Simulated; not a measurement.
## Migration: a F vacancy in rutile ZnF2, 71 atoms, charge 0

Method: DFT, PBEsol, PAW, plane waves.

Command:

```sh
dft run in.yaml --threads 8 --pin off --max-ram 118750MiB --runs-dir r --events-out ev --progress --plain --backend cuda --devices 0,
```

The input less its lattice and atoms (starting moments on atoms near the defect: 1 μB in all):

```yaml
crystal:
  symmetry: { detect: false }
kpoints:
  mp_grid: { grid: [1, 1, 1], shift: [0.25, 0.25, 0.25] }
hamiltonian:
  xc: pbesol
magnetization:
  spin_polarized: true
scf:
  occupations: { method: fermi_dirac, width: 0.01 }
neb:
  images: 5
  f_tol: 0.06
  max_iterations: 90
  relax_end_points: true
```

First end, relaxed:

```xyz
71
Lattice="9.4342 0.0000 0.0000 0.0000 9.4342 0.0000 0.0000 0.0000 9.3859" Properties=species:S:1:pos:R:3 pbc="T T T"
Zn    9.4278    0.0076    0.0008
Zn    0.0072    9.4281    3.1269
Zn    0.0094    9.4282    6.2607
Zn    0.0090    4.7105    0.0014
Zn    0.0062    4.7218    3.1313
Zn    0.0054    4.7209    6.2571
Zn    4.7260    9.4242    0.0022
Zn    4.7163    9.4308    3.1316
Zn    4.7138    9.4330    6.2577
Zn    4.7129    4.7234    0.0021
Zn    4.7275    4.7073    3.1329
Zn    4.7244    4.7123    6.2578
Zn    2.3646    2.3524    1.5652
Zn    2.3543    2.3464    4.6944
Zn    2.3681    2.3558    7.8238
Zn    2.3617    7.0746    1.5648
Zn    2.3656    7.0747    4.6945
Zn    2.3588    7.0735    7.8248
Zn    7.0749    2.3629    1.5650
Zn    7.0874    2.3494    4.6939
Zn    7.0721    2.3619    7.8240
Zn    7.0811    7.0681    1.5654
Zn    7.0900    7.0822    4.6944
Zn    7.0827    7.0709    7.8229
F     1.4292    1.4329    0.0008
F     1.4310    1.4328    3.1260
F     1.4339    1.4296    6.2638
F     1.4407    6.1411    0.0027
F     1.4442    6.1468    3.1317
F     1.4438    6.1462    6.2554
F     6.1553    1.4264    0.0024
F     6.1160    1.4763    3.1516
F     6.1141    1.4776    6.2364
F     6.1498    6.1544    9.3850
F     6.1750    6.1141    3.1437
F     6.1740    6.1162    6.2463
F     3.2841    3.2828    0.0041
F     3.3200    3.2606    3.1421
F     3.3246    3.2579    6.2449
F     3.2934    7.9921    0.0016
F     3.2924    7.9901    3.1312
F     3.2903    7.9929    6.2591
F     8.0109    3.2796    0.0002
F     7.9619    3.3181    3.1509
F     7.9613    3.3171    6.2373
F     8.0024    8.0056    0.0018
F     8.0052    8.0025    3.1252
F     8.0059    8.0024    6.2622
F     0.9284    3.7837    1.5758
F     0.9256    3.7815    4.6954
F     0.9296    3.7830    7.8137
F     0.9283    8.5100    1.5606
F     0.9302    8.5069    4.6926
F     0.9262    8.5063    7.8277
F     5.6479    3.7927    1.5612
F     5.6449    3.7930    7.8273
F     5.6525    8.5067    1.5751
F     5.6546    8.5115    4.6945
F     5.6531    8.5086    7.8133
F     3.7923    0.9150    1.5636
F     3.7756    0.9022    4.6931
F     3.7947    0.9182    7.8292
F     3.7958    5.6402    1.5723
F     3.8149    5.6204    4.6949
F     3.7902    5.6381    7.8172
F     8.5029    0.9324    1.5760
F     8.5136    0.9216    4.6945
F     8.5023    0.9316    7.8128
F     8.5177    5.6419    1.5619
F     8.5290    5.6549    4.6937
F     8.5191    5.6423    7.8254
```

The last end differs by the jump below and was relaxed too.

Atom 64 (F) jumps. The converged band:

```tsv
image	path length (Å)	energy (eV)	x of the mover (Å)	y (Å)	z (Å)
0	0.00	0.000	3.815	5.620	4.695
1	0.48	0.193	4.071	5.364	4.694
2	0.97	0.541	4.385	5.051	4.694
3	1.45	0.725	4.721	4.715	4.694
4	1.93	0.542	5.055	4.380	4.694
5	2.42	0.196	5.368	4.068	4.694
6	2.90	0.000	5.625	3.811	4.694
```

Highest image (3):

```
Zn F
1.0
     9.43424    0.00000    0.00000
     0.00000    9.43424    0.00000
     0.00000    0.00000    9.38586
Zn F
24 47
Direct
  0.00039 0.99977 0.00015
  0.00035 0.99975 0.33227
  0.00039 0.99983 0.66804
  0.00032 0.49983 0.00015
  0.00033 0.49983 0.33383
  0.00041 0.49979 0.66647
  0.50033 0.99983 0.00016
  0.50040 0.99975 0.33383
  0.50033 0.99987 0.66648
  0.50035 0.49981 0.00016
  0.50042 0.49972 0.30538
  0.50037 0.49980 0.69493
  0.24805 0.24751 0.16632
  0.25206 0.25150 0.50015
  0.24810 0.24758 0.83402
  0.24774 0.75242 0.16635
  0.24239 0.75781 0.50016
  0.24771 0.75243 0.83397
  0.75306 0.24713 0.16634
  0.75839 0.24180 0.50016
  0.75300 0.24712 0.83397
  0.75259 0.75206 0.16629
  0.74867 0.74811 0.50017
  0.75263 0.75211 0.83398
  0.15063 0.15007 0.00000
  0.15136 0.15084 0.33477
  0.15141 0.15087 0.66525
  0.15003 0.65324 0.00000
  0.16255 0.64501 0.33811
  0.16294 0.64476 0.66170
  0.65379 0.14950 0.00000
  0.64552 0.16206 0.33811
  0.64529 0.16240 0.66171
  0.65270 0.65219 0.99993
  0.65307 0.65254 0.32732
  0.65307 0.65256 0.67268
  0.34801 0.34742 0.00037
  0.34764 0.34703 0.32763
  0.34764 0.34706 0.67298
  0.34695 0.85007 0.00032
  0.35544 0.83720 0.33860
  0.35520 0.83757 0.66222
  0.85071 0.34633 0.00030
  0.83781 0.35482 0.33858
  0.83815 0.35458 0.66221
  0.85012 0.84948 0.00031
  0.84932 0.84872 0.33507
  0.84934 0.84874 0.66553
  0.09529 0.39951 0.16795
  0.09646 0.39907 0.50012
  0.09540 0.39961 0.83245
  0.09870 0.90154 0.16798
  0.09643 0.90376 0.50016
  0.09863 0.90148 0.83233
  0.60243 0.39774 0.15816
  0.60243 0.39779 0.84211
  0.60059 0.90480 0.16786
  0.60112 0.90373 0.50019
  0.60068 0.90491 0.83236
  0.40004 0.09471 0.16798
  0.39960 0.09587 0.50012
  0.40014 0.09481 0.83245
  0.39829 0.60178 0.15824
  0.50036 0.49978 0.50016
  0.39830 0.60183 0.84211
  0.90210 0.09806 0.16797
  0.90429 0.09580 0.50015
  0.90203 0.09802 0.83235
  0.90530 0.59997 0.16786
  0.90423 0.60049 0.50018
  0.90542 0.60008 0.83234
```

Question: What are the barriers forward and back?

Answer: 0.725 eV forward and 0.725 eV back, at the single k point (¼, ¼, ¼) without its symmetry partners. The one k point singles out an axis, so the ends can be distorted along it and jumps that symmetry makes equal can differ. A level is partly filled at the highest image, and the barrier includes the smearing. The highest image climbed; that it is a first-order saddle isn't proved.

Time: 50 s of wall time on one NVIDIA GB300 with 8 processor threads, on a host shared with other runs; peak host memory 2.7 GiB.
